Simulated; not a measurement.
Theory: DFT PBE+D3(BJ), scalar-relativistic, plane waves, PAW. All cells share a 420 eV cutoff and Γ-centred k meshes spaced at most about 0.3 Å⁻¹ (about 0.25 or finer for metals, 2π included). No spin polarisation.

Temperature and zero-point effects are left out. Both are relaxed sheets, periodic along a and b.

Two forms of Sb were relaxed alike.

A.

```cif
data_structure
_symmetry_space_group_name_H-M 'P 1'
_symmetry_Int_Tables_number 1
_cell_length_a 3.2306
_cell_length_b 3.1098
_cell_length_c 31.3600
_cell_angle_alpha 90.000
_cell_angle_beta 90.000
_cell_angle_gamma 90.000
_cell_volume 315.05
loop_
_atom_site_label
_atom_site_type_symbol
_atom_site_fract_x
_atom_site_fract_y
_atom_site_fract_z
_atom_site_occupancy
Sb1 Sb 0.00000 0.00000 0.24638 1
Sb2 Sb 0.50000 0.00000 0.32760 1
```

B.

```cif
data_structure
_symmetry_space_group_name_H-M 'P 1'
_symmetry_Int_Tables_number 1
_cell_length_a 3.1333
_cell_length_b 3.1333
_cell_length_c 31.3600
_cell_angle_alpha 90.000
_cell_angle_beta 90.000
_cell_angle_gamma 90.000
_cell_volume 307.89
loop_
_atom_site_label
_atom_site_type_symbol
_atom_site_fract_x
_atom_site_fract_y
_atom_site_fract_z
_atom_site_occupancy
Sb1 Sb 0.00000 0.00000 0.24201 1
Sb2 Sb 0.00000 0.00000 0.33197 1
```

Question: Which form is favoured at zero pressure, and by what margin per atom?

Answer: B is lower, by 111 meV/atom. A has layer group pmma (No. 41), 5.0 Å²/atom and no gap on its mesh; B has layer group p4/mmm (No. 61), 4.9 Å²/atom and no gap. Counting all near atoms (those within 1.25 times the shortest such distance or 1.15 times the sum of covalent radii; a plus sign parts nearer from farther groups), A has Sb 6 and B has Sb 1+4. In A, Sb at height 0.00 Å has 6 Sb at 3.02–3.23 Å. In B, Sb at height 0.00 Å has 5 Sb at 2.82–3.13 Å. Both come from invented guesses.

These runs have no spin–orbit coupling, which can matter for Sb. Cells relaxed within their symmetry can be saddle points.
